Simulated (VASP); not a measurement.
# C₂H₄O₂: training a force field on the fly

C₂H₄O₂, molecule in box, 8 atoms in the cell. PBE, machine-learned force field trained on the fly; PAW potentials O, C, H (PBE set).

## Input

INCAR.step1:
```
  PREC = Normal
  ENCUT = 400
  EDIFF = 1E-5
  LREAL = False
  ALGO = Fast
  NELMIN = 4
  NELM = 100
  ISYM = 0
  ISMEAR = 0
  SIGMA = 0.05
  LWAVE = False
  LCHARG = False
  IBRION = 0
  ISIF = 2
  TEBEG = 300
  POTIM = 0.7
  RANDOM_SEED = 406521 0 0
  MDALGO = 1
  ANDERSEN_PROB = 0.1
  NSW = 160
  ML_LMLFF = True
  ML_MODE = train
  ML_CTIFOR = 1E-6
  ML_WTSIF = 1E-10
  ML_NMDINT = 1
  ML_ICRITERIA = 0
```

INCAR.step2:
```
  PREC = Normal
  ENCUT = 400
  EDIFF = 1E-5
  LREAL = False
  ALGO = Fast
  NELMIN = 4
  NELM = 100
  ISYM = 0
  ISMEAR = 0
  SIGMA = 0.05
  LWAVE = False
  LCHARG = False
  IBRION = 0
  ISIF = 2
  TEBEG = 180
  POTIM = 0.7
  RANDOM_SEED = 601856 0 0
  MDALGO = 3
  LANGEVIN_GAMMA = 10 10 10
  NSW = 2000
  TEEND = 375
  ML_LMLFF = True
  ML_MODE = train
  ML_CTIFOR = 0.02
  ML_WTSIF = 1E-10
  ML_NMDINT = 2
```

INCAR.step3:
```
  PREC = Normal
  ENCUT = 400
  EDIFF = 1E-5
  LREAL = False
  ALGO = Fast
  NELMIN = 4
  NELM = 100
  ISYM = 0
  ISMEAR = 0
  SIGMA = 0.05
  LWAVE = False
  LCHARG = False
  ML_LMLFF = True
  ML_MODE = refit
  ML_WTSIF = 1E-10
```

INCAR.step4:
```
  PREC = Normal
  ENCUT = 400
  ISYM = 0
  ISMEAR = 0
  SIGMA = 0.05
  LWAVE = False
  LCHARG = False
  ML_LMLFF = True
  ML_MODE = run
  NWRITE = 2
  IBRION = -1
  NSW = 0
```

INCAR.step5:
```
  PREC = Normal
  ENCUT = 400
  EDIFF = 1E-5
  LREAL = False
  ALGO = Fast
  NELMIN = 4
  NELM = 100
  ISYM = 0
  ISMEAR = 0
  SIGMA = 0.05
  LWAVE = False
  LCHARG = False
```

INCAR.step6:
```
  PREC = Normal
  ENCUT = 400
  ISYM = 0
  ISMEAR = 0
  SIGMA = 0.05
  LWAVE = False
  LCHARG = False
  ML_LMLFF = True
  ML_MODE = run
  NWRITE = 0
  IBRION = 2
  NSW = 300
  EDIFFG = -2E-4
  ISIF = 2
```

KPOINTS:
```
k-points
0
Gamma
  1 1 1
```

POSCAR.step1:
```
H2CO
1.0
    9.0000000000      0.0000000000      0.0000000000
    0.0000000000      8.5000000000      0.0000000000
    0.0000000000      0.0000000000      9.0000000000
O C H
2 2 4
Direct
    0.4289611200      0.4764882300      0.3518055500
    0.4166833300      0.4068058800      0.6401833300
    0.5248944500      0.5325941200      0.4282833300
    0.5314166700      0.5030882400      0.5920944500
    0.6128500000      0.6087000000      0.3809277800
    0.6409833300      0.4515235300      0.6169166600
    0.5292500000      0.6182882400      0.6481944500
    0.3590166700      0.3817117600      0.5524166600
```

Commands (each step's output is kept before the next begins):
```
cat potpaw_PBE.64/O/POTCAR potpaw_PBE.64/C/POTCAR potpaw_PBE.64/H/POTCAR > POTCAR
cp INCAR.step1 INCAR
cp POSCAR.step1 POSCAR
mpirun -np 4 vasp_gam > vasp.out
cp ML_ABN ../ML_AB
cp CONTCAR POSCAR
cp ../ML_AB ML_AB
cp INCAR.step2 INCAR
mpirun -np 4 vasp_gam > vasp.out
cp ML_ABN ../ML_AB
cp CONTCAR POSCAR
cp ../ML_AB ML_AB
cp INCAR.step3 INCAR
mpirun -np 4 vasp_gam > vasp.out
cp ML_FFN ../ML_FF
cp ../ML_FF ML_FF
rm ML_AB
cp INCAR.step4 INCAR
mpirun -np 4 vasp_gam > vasp.out
cp INCAR.step5 INCAR
mpirun -np 4 vasp_gam > vasp.out
cp INCAR.step6 INCAR
mpirun -np 4 vasp_gam > vasp.out
cp CONTCAR ../POSCAR.min
cp CONTCAR POSCAR
cp INCAR.step5 INCAR
mpirun -np 4 vasp_gam > vasp.out
cp INCAR.step4 INCAR
mpirun -np 4 vasp_gam > vasp.out
```

## Result

- Force error of the fit (eV/Å): 0.008
- Energy error of the fit (eV/atom): 0.0001

The training runs are MD at 180 to 375 K, 1.5 ps in all.

Between the last frame of the training run and the structure relaxed on the force field, the force field gives 0.344 eV and DFT 0.340 eV.

ML_LOGFILE.step1:
```
# STATUS This line describes the overall status of each step.
# STATUS
# STATUS nstep ..... MD time step or input structure counter
# STATUS state ..... One-word description of step action
# STATUS             - "accurate"  (1) : Errors are low, force field is used
# STATUS             - "threshold" (2) : Errors exceeded threshold, structure is sampled from ab initio
# STATUS             - "learning"  (3) : Stored configurations are used for training force field
# STATUS             - "critical"  (4) : Errors are high, ab initio sampling and learning is enforced
# STATUS             - "predict"   (5) : Force field is used in prediction mode only, no error checking
# STATUS             - "predfast"  (6) : Prediction mode only, no error checking, no error estimates
# STATUS             - "interval"  (7) : Errors exceeded threshold, but too close to last sampling (ML_NMDINT)
# STATUS is ........ Integer representation of above one-word description (integer in parenthesis)
# STATUS doabin .... Perform ab initio calculation (T/F)
# STATUS iff ....... Force field available (T/F, False after startup hints to possible convergence problems)
[... 34 lines left out ...]
BEEF                  157   1.02986103E-05   1.23126283E-02   6.07668523E-03   1.00000000E-06   1.13785794E-01   5.97321042E-02
BEEF                  158   9.87448805E-06   1.15532225E-02   5.72499359E-03   1.00000000E-06   1.15422214E-01   6.00071246E-02
BEEF                  159   9.00576002E-06   1.06080911E-02   5.26030918E-03   1.00000000E-06   1.16088931E-01   5.94161714E-02
BEEF                  160   8.24614835E-06   1.01668895E-02   4.93195760E-03   1.00000000E-06   1.14617072E-01   5.84047299E-02
ERR                   157   2.00718294E-04   1.74294701E-02   2.72890157E+00
ERR                   158   2.02809191E-04   1.75612050E-02   2.75019438E+00
ERR                   159   2.00081914E-04   1.75481371E-02   2.74438694E+00
ERR                   160   1.96477561E-04   1.75000348E-02   2.71716668E+00
```

ML_LOGFILE.step2:
```
# STATUS This line describes the overall status of each step.
# STATUS
# STATUS nstep ..... MD time step or input structure counter
# STATUS state ..... One-word description of step action
# STATUS             - "accurate"  (1) : Errors are low, force field is used
# STATUS             - "threshold" (2) : Errors exceeded threshold, structure is sampled from ab initio
# STATUS             - "learning"  (3) : Stored configurations are used for training force field
# STATUS             - "critical"  (4) : Errors are high, ab initio sampling and learning is enforced
# STATUS             - "predict"   (5) : Force field is used in prediction mode only, no error checking
# STATUS             - "predfast"  (6) : Prediction mode only, no error checking, no error estimates
# STATUS             - "interval"  (7) : Errors exceeded threshold, but too close to last sampling (ML_NMDINT)
# STATUS is ........ Integer representation of above one-word description (integer in parenthesis)
# STATUS doabin .... Perform ab initio calculation (T/F)
# STATUS iff ....... Force field available (T/F, False after startup hints to possible convergence problems)
[... 34 lines left out ...]
BEEF                 1997   1.43623733E-05   1.11150053E-02   5.43880427E-03   1.33694959E-02   6.91313742E-02   4.02203746E-02
BEEF                 1998   1.64594094E-05   1.20115414E-02   6.05570291E-03   1.33694959E-02   7.49442254E-02   4.31016957E-02
BEEF                 1999   1.82444368E-05   1.28256968E-02   6.50054874E-03   1.33694959E-02   7.91734470E-02   4.53385041E-02
BEEF                 2000   1.54930769E-05   1.21941481E-02   6.03076940E-03   1.33238810E-02   7.56310989E-02   4.38442290E-02
ERR                  1945   1.74042898E-04   2.07460168E-02   2.94998564E+00
ERR                  1966   1.76901982E-04   2.10508469E-02   2.93938853E+00
ERR                  1985   1.80262111E-04   2.09095354E-02   2.92116347E+00
ERR                  2000   1.80726745E-04   2.08257458E-02   2.92742458E+00
```

ML_LOGFILE.step3:
```
# STATUS This line describes the overall status of each step.
# STATUS
# STATUS nstep ..... MD time step or input structure counter
# STATUS state ..... One-word description of step action
# STATUS             - "accurate"  (1) : Errors are low, force field is used
# STATUS             - "threshold" (2) : Errors exceeded threshold, structure is sampled from ab initio
# STATUS             - "learning"  (3) : Stored configurations are used for training force field
# STATUS             - "critical"  (4) : Errors are high, ab initio sampling and learning is enforced
# STATUS             - "predict"   (5) : Force field is used in prediction mode only, no error checking
# STATUS             - "predfast"  (6) : Prediction mode only, no error checking, no error estimates
# STATUS             - "interval"  (7) : Errors exceeded threshold, but too close to last sampling (ML_NMDINT)
# STATUS is ........ Integer representation of above one-word description (integer in parenthesis)
# STATUS doabin .... Perform ab initio calculation (T/F)
# STATUS iff ....... Force field available (T/F, False after startup hints to possible convergence problems)
[... 20 lines left out ...]
# BEEF bee_ave_stress ... Bayesian error estimate of stresses (average) (kB)
# BEEF              nstep       bee_energy    bee_max_force    bee_ave_force        threshold   bee_max_stress   bee_ave_stress
# BEEF                  2                3                4                5                6                7                8
# SPRSC This line shows the results of sparsification regarding the number
# SPRSC of reference structures and local reference configurations.
# SPRSC
STATUS                  0  learning  3      T      F         0         0
STATUS                  1  accurate  1      F      T         1         1
SPRSC                   0       614       614 O        394       394 C        383       383 H        709       709
ERR                     0   7.80671398E-05   7.84261451E-03   2.85079309E+00
```

Limits: the nuclei move classically.

VASP 6.6.1 took 843 s on 4 cores (AMD EPYC 9R45 (Zen 5)), a shared host.
